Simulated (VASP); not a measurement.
TaO2, 3 atoms in the cell. Symmetry: R-3m, No. 166, trigonal system. Conventional cell: a = 3.056 Å, b = 3.056 Å, c = 13.860 Å, α = 90.00°, β = 90.00°, γ = 120.00°. Ta (site symmetry -3m) has 6 O at 2.09 Å as nearest neighbours. O (site symmetry 3m) is surrounded by 3 Ta at 2.09 Å. The cell was built by a generator and needn't be a form met in nature.

```yaml
Program: VASP 6.6.1
Task: single point
Functional: LDA
Potentials_or_basis: VASP PAW LDA potentials, release 64 (Ta_pv, O)
Cutoff: 520 eV
k_mesh: 7 × 7 × 7
Occupations: gaussian, width 0.05 eV
Spin: no spin polarisation
Hubbard_terms: Ta d U = 8 eV
Further_INCAR_settings: ALGO = Normal; EDIFF = 1e-07; NBANDS = 18
```

Potentials or basis: VASP PAW LDA potentials, release 64 (Ta_pv, O).

Command:

```sh
$ cat potpaw_LDA.64/Ta_pv/POTCAR potpaw_LDA.64/O/POTCAR > POTCAR
$ mpirun -np 1 vasp_std > vasp.out
```

Hardware: 1 thread of Intel(R) Xeon(R) Platinum 8488C (Sapphire Rapids), on a shared host.

Question: How long does it take, and how much memory?

Answer: Run time: 44 s on 1 thread of Intel(R) Xeon(R) Platinum 8488C (Sapphire Rapids) (shared host), peak memory 0.2 GiB. Counts: scf iterations 15, k points 44.
